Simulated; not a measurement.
**Energy ranking of Al5Ga structures**

Level of theory: DFT PBE, scalar-relativistic, plane waves, PAW. All cells share a 420 eV cutoff and Γ-centred k meshes spaced at most about 0.3 Å⁻¹ (about 0.25 or finer for metals, 2π included). No spin polarisation.

Energies over the elements count from the elements' standard structures at the same level, with no fitted energy shifts.

These are static total energies at zero pressure. The comparison covers the computed candidates alone. The k mesh leaves some 4 meV/atom of noise in the energy of each metallic cell.

Invented guesses were relaxed alike, and ends that match in structure were merged. ΔE counts from the first row. Coordination counts all near atoms (those within 1.25 times the shortest distance at each site). The ends were matched against large subsets of the Crystallography Open Database and the Materials Project, so a missing match doesn't prove that a structure is unreported.

```csv
#,reached from,type and space group,atoms,Å³/atom,coordination,ΔE (meV/atom),gap on mesh (eV),in databases
1,a cell proposed by chemical analogy,P-3m1 (No. 164),6,16.8,"Al 12, Ga 12",0,0.00,no match
2,a cell proposed by chemical analogy,P4/mmm (No. 123),6,16.8,"Al 12, Ga 12",7,0.00,no match
3,a cell proposed by chemical analogy,Cmmm (No. 65),6,16.8,"Al 12, Ga 12",9,0.00,no match
4,a cell proposed by chemical analogy,C2/m (No. 12),6,16.8,"Al 12, Ga 12",14,0.00,no match
5,random cell,P-62m (No. 189),6,17.0,"Al 12, Ga 12",38,0.00,no match
6,a cell proposed by chemical analogy,P-62m (No. 189),6,17.0,"Al 12, Ga 12",48,0.00,no match
```

The lowest: Space group P-3m1 (No. 164), trigonal, a = 2.881 Å, c = 14.008 Å. Around Al on a site of symmetry 3m lie 9 Al at 2.85–2.88 Å and 3 Ga at 2.89 Å; Al on a second site of symmetry 3m has 12 Al at 2.85–2.88 Å; around Al on a site of symmetry -3m lie 12 Al at 2.86–2.88 Å; around Ga lie 6 Ga at 2.88 Å and 6 Al at 2.89 Å. Its energy over the elements is +0.01 eV/atom. The formation energy is too near zero to say whether this cell lies below the elements. An observed structure of this formula, if there is one, may be missing.

```
CELL_PARAMETERS angstrom
2.88104 0.00000 0.00000
-1.44052 2.49505 0.00000
0.00000 0.00000 14.00787
ATOMIC_POSITIONS crystal
Al 0.66667 0.33333 0.83103
Al 0.33333 0.66667 0.66600
Al 0.33333 0.66667 0.16897
Al 0.66667 0.33333 0.33400
Al 0.00000 0.00000 0.50000
Ga 0.00000 0.00000 0.00000
```

The second: Space group P4/mmm (No. 123), tetragonal, a = 2.842 Å, c = 12.476 Å. Around Al on a site of symmetry 4mm lie 8 Al at 2.84–2.87 Å and 4 Ga at 2.92 Å; around Al on a second site of symmetry 4mm lie 12 Al at 2.84–2.88 Å; around Al on a site of symmetry 4/mmm lie 12 Al at 2.84–2.88 Å; around Ga lie 4 Ga at 2.84 Å and 8 Al at 2.92 Å. Counting all near atoms, the first and the second both have Al 12, Ga 12. Cells relaxed within their symmetry can be saddle points.

```xyz
6
Lattice="2.8418 0.0000 0.0000 0.0000 2.8418 0.0000 0.0000 0.0000 12.4755" Properties=species:S:1:pos:R:3 pbc="T T T"
Al    1.4209    1.4209    2.1157
Al    0.0000    0.0000    4.1699
Al    1.4209    1.4209   10.3599
Al    0.0000    0.0000    8.3056
Al    1.4209    1.4209    6.2378
Ga    0.0000    0.0000    0.0000
```

Some candidate types were left out of the draw beforehand, so a known form may be missing.
